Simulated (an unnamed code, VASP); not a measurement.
GaAs: VASP beside the unnamed code

File INCAR:

```
SYSTEM = GaAs
  ALGO = Fast
  EDIFF = 1E-7
  EDIFFG = -0.005
  ENCUT = 600
  GGA = PE
  IBRION = 2
  ISIF = 3
  ISMEAR = -1
  LASPH = .True.
  LCHARG = .False.
  LREAL = .False.
  LWAVE = .False.
  NELM = 100
  NSW = 100
  PREC = Accurate
  SIGMA = 0.05
```

The input KPOINTS:

```
k-points
0
Gamma
  9 9 5
  0 0 0
```

File POSCAR:

```
GaAs
1.0
    4.1023223220      0.0000000000      0.0000000000
   -2.0511611610      3.5527153454      0.0000000000
    0.0000000000      0.0000000000      6.6867853849
Ga As
2 2
Direct
    0.3333333333      0.6666666667      0.0000000000
    0.6666666667      0.3333333333      0.5000000000
    0.3333333333      0.6666666667      0.3760000000
    0.6666666667      0.3333333333      0.8760000000
```

Input for the unnamed code:

```yaml
crystal:
  lattice:
    - [4.102322322, 0.0, 0.0]
    - [-2.051161161, 3.5527153454, 0.0]
    - [0.0, 0.0, 6.6867853849]
  atoms:
    - { symbol: Ga, position: [0.3333333333, 0.6666666667, 0.0] }
    - { symbol: Ga, position: [0.6666666667, 0.3333333333, 0.5] }
    - { symbol: As, position: [0.3333333333, 0.6666666667, 0.376] }
    - { symbol: As, position: [0.6666666667, 0.3333333333, 0.876] }
kpoints:
  mp_grid: { grid: [9, 9, 5] }
scf:
  occupations: { method: fermi_dirac, width: 0.05 }
hamiltonian:
  xc: pbe
  pseudopotentials: { kind: paw }
output:
  forces: true
  stress: true
relax:
  f_tol: 0.005
  max_steps: 80
  cell: {}
```

Alike in both runs: task relaxation of cell and atoms; functional PBE; k mesh 9 × 9 × 5; occupations fermi-dirac, width 0.05 eV; no spin polarisation.

|  | VASP | unnamed code |
| --- | --- | --- |
| version | VASP 6.6.1 | unnamed code |
| potentials or method | VASP PAW PBE potentials, release 64 (Ga_d, As) | PAW with the unnamed code's default frozen-core files, scalar-relativistic |
| plane-wave cutoff (eV) | 600 | 420 |
| valence electrons in the cell | 36 | 56 |

The unnamed code gave:

```
relaxed volume (Å³/atom)                                     : 23.70
relaxed cell length with the largest relative difference (Å) : 6.675
energy change over the relaxation (meV/atom)                 : -4
```

Task: Which values does VASP return?

Result: Relaxed volume (Å³/atom): 23.77; relaxed cell length with the largest relative difference (Å): 6.681; energy change over the relaxation (meV/atom): -3.

The two sets of potentials don't hold the same shells in valence.

Run times:

|  | VASP | unnamed code |
| --- | --- | --- |
| wall time | not given | 49 s |
| run on | 1 core | 1 thread |
| processor | Intel Xeon Platinum 8259CL (Skylake/Cascade Lake) | Intel Xeon Platinum 8259CL (Skylake/Cascade Lake) |
| launch command | `mpirun -np 1 vasp_std > vasp.out` | `dft run input.yaml --threads 1 --pin off --max-ram 3072MiB --backend cpu --events-out ev --progress --plain --runs-dir out` |

Each time is that of a single run on a shared host, so it is rough. The unnamed code's time covers its whole relaxation, of 5 steps. The unnamed code was a development build. These times show the scale of the cost.
